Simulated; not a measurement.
## Is this WCl2 structure a true minimum?

It was reached by relaxing an invented guess, and it needn't be the stable form of this composition.

These are results of DFT PBE, scalar-relativistic, plane waves, PAW, not measurements. Cutoff 420 eV; k points 6×10×4 on the computed 6-atom cell (Γ-centred); Gaussian smearing, width 0.10 eV; no spin polarisation.

The cell below (6 atoms, space group P2_1/m (No. 11)) is relaxed within its symmetry.

```
CELL_PARAMETERS angstrom
5.23938 0.00000 0.07716
0.00000 3.02102 0.00000
-0.54815 0.00000 8.43190
ATOMIC_POSITIONS crystal
W 0.26109 0.75000 0.95336
W 0.73891 0.25000 0.04664
Cl 0.82860 0.75000 0.27491
Cl 0.17140 0.25000 0.72509
Cl 0.66885 0.75000 0.81702
Cl 0.33115 0.25000 0.18298
```

For the test it was strained at random (σ = 1.5 % a component), the atoms were moved at random (σ = 0.15 Å), and all was relaxed again on a coarse 8×4×4 mesh (in the run’s order of axes) with 0.20 eV smearing, with no symmetry imposed.

No dispersion correction is applied, so the spacing and binding between layers, chains or molecules are poorly described. Spin–orbit coupling, which can matter for W, is left out.

Problem. Is the structure stable against such a distortion?

Solution. It doesn't return. The energy falls by 66 meV/atom on that mesh, the volume changes by 5.2 %, and the end has space group P-1 (No. 2) at a loose tolerance. Relaxed again on a 10×6×4 mesh with 0.10 eV smearing, the new structure lies 59 meV/atom below the first (mesh in the axes of the run's cell; the cell below is made exact in the group named). Space group P-1 (No. 2), triclinic, a = 3.145 Å, b = 5.714 Å, c = 8.175 Å, α = 85.6°, β = 87.0°, γ = 74.1°. W has 5 Cl at 2.42–2.47 Å and 2 W at 2.87–2.88 Å; around Cl on its first site lie 2 W at 2.46 Å; Cl on its second site is surrounded by 3 W at 2.42–2.47 Å.

```cif
data_structure
_symmetry_space_group_name_H-M 'P 1'
_symmetry_Int_Tables_number 1
_cell_length_a 3.1449
_cell_length_b 5.7137
_cell_length_c 8.1751
_cell_angle_alpha 85.608
_cell_angle_beta 87.005
_cell_angle_gamma 74.120
_cell_volume 140.80
loop_
_atom_site_label
_atom_site_type_symbol
_atom_site_fract_x
_atom_site_fract_y
_atom_site_fract_z
_atom_site_occupancy
W1 W 0.64936 0.71311 0.95596 1
W2 W 0.35064 0.28689 0.04404 1
Cl1 Cl 0.87113 0.18318 0.26965 1
Cl2 Cl 0.12887 0.81682 0.73035 1
Cl3 Cl 0.86240 0.32458 0.81907 1
Cl4 Cl 0.13760 0.67542 0.18093 1
```

Wall time of the runs with 6 atoms in the input, where recorded: PBE single point, 13 s on 4 threads; PBE cell relaxation (3 runs), 2.4 to 9.4 min each on 1 to 4 threads. They ran on AMD EPYC (Zen 3). Launch command of the longest: `dft run input.yaml --threads 1 --pin off --max-ram 2560MiB --backend cpu --events-out ev --progress --plain --runs-dir out`. The times give a sense of scale, and aren't a controlled comparison. The hosts were shared with other jobs. The program was a development build.
